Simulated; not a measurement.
The system is Sc2C.

```xyz
3
Lattice="0.0000 2.8209 2.8209 2.8209 0.0000 2.8209 2.8209 2.8209 0.0000" Properties=species:S:1:pos:R:3 pbc="T T T"
Sc    4.2314    4.2314    4.2314
Sc    1.4105    1.4105    1.4105
C     0.0000    0.0000    0.0000
```

The cell was built by a generator and needn't be a form met in nature.

* Program: an electronic-structure code
* Task: relaxation of cell and atoms
* Functional: PBEsol
* Dispersion: D4
* Potentials or basis: built-in PAW
* Cutoff: 420 eV (not typed: the program's choice for these potentials)
* k mesh: 8 × 8 × 8
* Occupations: fermi-dirac, width 0.05 eV
* Spin: no spin polarisation

At the start: volume 14.97 Å³/atom.

Problem. How do energy, volume and symmetry change on relaxing?

Solution. It ends after 5 steps and the volume is 14.24 Å³/atom (-4.8 %); space group Fm-3m (No. 225, to 0.05 Å).

Step by step:
```csv
step,energy change (eV),largest force (eV/Å),volume (Å³)
1,0.0000,0.0000,44.90
2,-0.0392,0.0000,41.99
3,-0.0438,0.0000,42.77
4,-0.0438,0.0000,42.72
5,-0.0424,0.0000,42.72
```

Final structure:
```
Sc C
1.0
     0.00000    2.77461    2.77461
     2.77461    0.00000    2.77461
     2.77461    2.77461    0.00000
Sc C
2 1
Direct
  0.75000 0.75000 0.75000
  0.25000 0.25000 0.25000
  0.00000 0.00000 0.00000
```

Caveat: the plane-wave basis is chosen anew once the cell has moved, so the energies of steps on either side of that aren't comparable; pairwise dispersion overbinds metals, which lowers pressure and volume; the PAW data sets come from PBE, with cores solved anew for the run's functional, which leaves a small shift of forces and pressure.

The PBEsol+D4 cell relaxation behind this (3 atoms in its input) needed 4.4 s of wall time on 2 threads of Arm Neoverse V2, with a peak memory of 0.32 GiB. The command was `dft run input.yaml --threads 2 --pin off --max-ram 5632MiB --backend cpu --events-out ev --progress --plain --runs-dir out`. The host was shared with other jobs. The program was a development build.
